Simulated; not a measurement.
Relaxing an invented Na4Hg structure

The calculation used DFT PBE, scalar-relativistic, plane waves, PAW. Cutoff 420 eV, Gaussian smearing, Γ-centred meshes. Cell and atoms relax first on a coarse mesh and then on a finer one. In between, the cell is made exact in the group found at 0.06 Å. In metals the finer mesh still leaves noise of several meV/atom or more. The steps can't lower the symmetry of their start. No spin polarisation.

Recipe of this trial structure of Na4Hg: random cell by space group and Wyckoff sites (P-6m2, No. 187). The dimensions are guesses.

```yaml
crystal:
  lattice:
    - [4.90940, 0.00000, 0.00000]
    - [-2.45470, 4.25166, 0.00000]
    - [0.00000, 0.00000, 3.96707]
  atoms:
    - { symbol: Na, position: [0.54322, 0.45678, 0.50000] }
    - { symbol: Na, position: [0.54322, 0.08645, 0.50000] }
    - { symbol: Na, position: [0.91355, 0.45678, 0.50000] }
    - { symbol: Na, position: [0.33333, 0.66667, 0.50000] }
    - { symbol: Hg, position: [0.66667, 0.33333, 0.00000] }
```

Formation energies are uncorrected and refer to the elements' standard structures at the same level. The references include crystalline Hg.

Task: Where does the relaxation end?

Result: The symmetry stays P-6m2 (No. 187). The volume per atom grows by 296.6 %, from 16.6 to 65.7 Å³. The shortest distance goes from 1.78 Å (Na–Na) to 3.11 Å (Na–Hg). The ratio c/a of the conventional cell changes by a factor of 0.41. The energy falls by about 3.9 eV/atom (the start's value is from the coarse mesh). Conventional cell: a = 10.468 Å, c = 3.461 Å. Na on a site of symmetry mm2 is surrounded by 2 Hg at 3.11 Å and 3 Na at 3.46 Å; Na on a site of symmetry -6m2 has 5 Na at 3.46 Å; Hg is surrounded by 6 Na at 3.11 Å and 2 Hg at 3.46 Å.

```
Na Hg
1.0
    10.46768    0.00000    0.00000
    -5.23384    9.06528    0.00000
     0.00000    0.00000    3.46071
Na Hg
4 1
Direct
  0.52417 0.47583 0.50000
  0.52417 0.04834 0.50000
  0.95166 0.47583 0.50000
  0.33333 0.66667 0.50000
  0.66667 0.33333 0.00000
```

Task: Give its energy and gap.

Result: The energy over the elements is +0.14 eV/atom. The gap on the 6×6×12 mesh of the 5-atom cell is 0 eV (a metal).

The separate elements lie lower, so it is unstable against them.

The last run used Gaussian smearing of 0.10 eV. These runs have no spin–orbit coupling, which can matter for Hg. Symmetry constrained the relaxation, so the result can be a saddle point.

Wall-clock times with 5 atoms in the input, where recorded: PBE single point, 3.4 s; PBE cell relaxation (3 runs), 2 to 4.3 min each. They ran on one thread of Intel Xeon 6975P-C (Granite Rapids). Launch command: `dft run input.yaml --threads 1 --pin off --max-ram 2560MiB --backend cpu --events-out ev --progress --plain --runs-dir out`. Each time covers all that its run computed. The hosts were shared, and the program was a development build.
